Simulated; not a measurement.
Crystal: TiO.

```
Ti O
1.0
     0.00000    2.46929    2.46929
     2.46929    0.00000    2.46929
     2.46929    2.46929    0.00000
Ti O
1 1
Direct
  0.00000 0.00000 0.00000
  0.25000 0.25000 0.25000
```

The cell comes from a database or a generator and needn't be the stable form of this composition.

| Quantity | Value |
| --- | --- |
| Program | unnamed code |
| Task | single point |
| Functional | PBE |
| Potentials or basis | built-in PAW |
| Cutoff | 420 eV (not typed: the program's choice for these potentials) |
| k mesh | 9 × 9 × 9 |
| Occupations | fermi-dirac, width 0.05 eV |
| Spin | no spin polarisation |

On this cell: pressure -21.5 GPa; largest force zero by symmetry; band gap on the k mesh none (metal or under the smearing width).

The same run follows on a disturbed copy (atoms moved at random, drawn with an rms of 0.05 Å):

```
CELL_PARAMETERS angstrom
0.00000 2.46929 2.46929
2.46929 0.00000 2.46929
2.46929 2.46929 0.00000
ATOMIC_POSITIONS crystal
Ti 0.00301 0.99962 0.00178
O 0.24107 0.24027 0.26952
```

Q: What changes?

A: The energy (extrapolated to zero smearing) moves by -2.3 meV/atom; pressure -21.4 GPa; largest force 0.116 eV/Å; band gap on the k mesh none (metal or under the smearing width).

Forces on the atoms (eV/Å):
```
Ti  -0.030 -0.008  0.112
O    0.030  0.008 -0.112
```

Stress tensor (GPa, compression positive):
```
-21.41  -0.37  -0.03
 -0.37 -21.42   0.06
 -0.03   0.06 -21.26
```

The energy falls, though the first cell shows no forces: that form is unstable against this distortion, unless noise or another electronic state is at work.

Caveats: semilocal functionals often make such compounds metallic where correlation or magnetic order opens a gap, which also shifts bond lengths; so large a pressure means that the cell lies far from this level's equilibrium, or that cutoff or potentials fall short (some runs).

Timing: of two timed runs behind this (PBE single point; inputs of 2 atoms), the shorter took 1.2 s of wall time and the longer 6.6 s, on one thread of Intel Xeon at 2.3 GHz. Launch command: `dft run input.yaml --threads 1 --pin off --max-ram 3584MiB --backend cpu --events-out ev --progress --plain --runs-dir out`. The hosts were shared with other jobs. The program was a development build.
